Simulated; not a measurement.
## Fe, fcc: geometry optimisation

Computed with DFT, LDA (PW92), plane waves (420 eV) with PAW, scalar-relativistic. The PAW files were generated under PBE, with cores re-solved for the functional.

k-point mesh 12×12×9, Fermi-Dirac smearing 0.05 eV, starting moments 2.50, -2.50 μB. Cell and atoms relax.

Starting structure:

```yaml
crystal:
  lattice:
    - [2.5537611755, 0.0, 0.0]
    - [0.0, 2.5537611755, 0.0]
    - [0.0, 0.0, 3.6115636895]
  atoms:
    - { symbol: Fe, position: [0.0, 0.0, 0.0], spin: 2.5 }
    - { symbol: Fe, position: [0.5, 0.5, 0.5], spin: -2.5 }
hamiltonian:
  xc: lda
  pseudopotentials:
    kind: paw
    paw:
      Fe: "pseudopotentials/Fe.paw"
basis:
  ecutwfc: 420
  fft_grid_basis: typed
kpoints:
  mp_grid: { grid: [12, 12, 9], shift: [0, 0, 0] }
magnetization:
  spin_polarized: true
scf:
  occupations: { method: fermi_dirac, width: 0.05 }
relax:
  max_steps: 60
  f_tol: 0.01
  cell: {}
```

Task: What cell does the relaxation end in?

Result: Fm-3m with a = 3.373 Å; 9.60 Å³ per atom against 11.78 at the start (-18.5 %).

Task: How much energy does the relaxation gain?

Result: 295.3 meV per atom.

Task: Which magnetic state does it end in?

Result: non-magnetic.

The run behind this (2 atoms in its input) took 61 s of wall time on 2 threads of Arm Neoverse V1. The host was shared, and the program was a development build.
